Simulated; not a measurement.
## LiTiO$_{2}$, a known structure type with other elements, at an estimated volume

```
CELL_PARAMETERS angstrom
2.88259 0.00000 0.00000
-1.44130 2.49640 0.00000
-1.44130 0.83213 4.77445
ATOMIC_POSITIONS crystal
O 0.24170 0.75830 0.72510
O 0.75830 0.24170 0.27490
Ti 0.50000 0.50000 0.50000
Li 0.00000 0.00000 0.00000
```

Method: PBE, spin-orbit coupling; PAW, plane waves to 420 eV, 7×7×7 Γ-centred mesh, methfessel-paxton occupations (width 0.0629 eV), atoms fixed.

Magnetic state (reached from a saved solution, and it need not be the lowest): Ti3 along (-0.25, -0.49, -0.83).

Is the cell too large or too small?

The pressure is 21.7 GPa (compression positive), so with the atoms held at these fractions the cell would first expand; the forces are large, so a full relaxation may end otherwise. The principal stresses 19.7, 19.7, 25.8 GPa differ, so its shape would change too.

What happens at the Fermi level?

It is a metal, with about 1.8 states/eV a cell as the mean within 0.25 eV of the Fermi level, mostly Ti d (83 %) and O p (15 %).

Is it stable against the elements?

-2.53 eV an atom against the elements' usual phases (free molecules for gases, crystals otherwise, with no correction for O₂ or N₂), so it is bound against them; other compounds may still compete. Relaxing would lower it.

Where is the largest force?

The largest is on O1 (and as large on other atoms): 2.25 eV/Å, components (0.00, 0.00, 2.25). It makes 123° with the line to a nearest neighbour, Ti3 at 1.98 Å.

Origin: a known structure type with other elements, at an estimated volume, so it need not be a known compound. Caveats: the k mesh is coarse if the cell is a metal; atoms or cell far from equilibrium; the SCF threshold is loose for a stress.

The run behind this (4 atoms in its input) took 40 s on 2 threads (processor not recorded). The program was a development build.
